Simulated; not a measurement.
Level of theory: DFT PBE, scalar-relativistic, plane waves, PAW. All cells share a 420 eV cutoff and Γ-centred k meshes spaced about 0.3 Å⁻¹ or finer (0.25 for metals, 2π included). No spin polarisation.

These are static total energies at zero pressure.

Two forms of Ag3BiAs were relaxed alike.

A.

```yaml
crystal:
  lattice:
    - [2.65716, -3.60183, 0.00000]
    - [2.65716, 3.60183, 0.00000]
    - [-1.94526, 0.00000, 5.97940]
  atoms:
    - { symbol: Ag, position: [0.06927, 0.93073, 0.50000] }
    - { symbol: Ag, position: [0.33786, 0.56593, 0.76566] }
    - { symbol: Ag, position: [0.43407, 0.66214, 0.23434] }
    - { symbol: Bi, position: [0.02485, 0.97515, 0.00000] }
    - { symbol: As, position: [0.66721, 0.33279, 0.50000] }
```

B.

```yaml
crystal:
  lattice:
    - [6.53122, 0.00000, 0.00000]
    - [0.00000, 6.53122, 0.00000]
    - [0.00000, 0.00000, 5.33016]
  atoms:
    - { symbol: Ag, position: [0.16233, 0.66233, 0.70884] }
    - { symbol: Ag, position: [0.66233, 0.83767, 0.29116] }
    - { symbol: Ag, position: [0.83767, 0.33767, 0.70884] }
    - { symbol: Ag, position: [0.33767, 0.16233, 0.29116] }
    - { symbol: Ag, position: [0.00000, 0.00000, 0.00000] }
    - { symbol: Ag, position: [0.50000, 0.50000, 0.00000] }
    - { symbol: Bi, position: [0.00000, 0.50000, 0.19835] }
    - { symbol: Bi, position: [0.50000, 0.00000, 0.80165] }
    - { symbol: As, position: [0.00000, 0.00000, 0.50000] }
    - { symbol: As, position: [0.50000, 0.50000, 0.50000] }
```

Problem. Which would you expect to be lower, and how large is the difference?

Solution. A is lower, by 30 meV/atom. A has space group C2 (No. 5), 22.9 Å³/atom and no gap on its mesh; B has space group P-42_1m (No. 113), 22.7 Å³/atom and no gap. Counting Ag or Bi atoms around As (for each partner element, those within 1.25 times its shortest distance or 1.15 times the sum of covalent radii, where it is the nearest in units of that sum or under 1.3), A has As 7 and B has As 6. Even the lower one lies +0.13 eV/atom against the reference forms of the elements (uncorrected), so neither is stable at this level. In A, Ag on a site of symmetry 2 is surrounded by 3 As at 2.75–2.90 Å, 4 Ag at 2.80–2.89 Å and 2 Bi at 3.16 Å; Bi is surrounded by 8 Ag at 2.96–3.34 Å and 2 As at 3.58 Å; around As lie 7 Ag at 2.69–2.93 Å and 2 Bi at 3.58 Å; 1 more site not described. In B, Ag on a site of symmetry m has 2 As at 2.69 Å, 3 Ag at 2.90–3.00 Å and 3 Bi at 3.01–3.16 Å; around Bi lie 6 Ag at 3.01–3.16 Å, 4 Ag at 3.43 Å and 4 As at 3.64 Å; As is surrounded by 6 Ag at 2.67–2.69 Å and 4 Bi at 3.64 Å; 1 more site not described. Both come from trial cells of a structure search, whose lowest cell (I4mm, 23.3 Å³/atom) lies 19 meV/atom below the lower of the two.

Spin–orbit coupling, which can matter for Bi, is left out. With atoms moved at random, A and B came back. Some candidate types were left out of the draw beforehand, so a known form may be missing.

Time and hardware: 3 of the runs behind this (PBE cell relaxation; inputs of 5 to 10 atoms) needed 91 s to 3 min of wall time each, on one thread of AMD EPYC 9R45 (Zen 5). Launch command: `dft run input.yaml --threads 1 --pin off --max-ram 2560MiB --backend cpu --events-out ev --progress --plain --runs-dir out`. The hosts were shared with other jobs. The program was a development build.
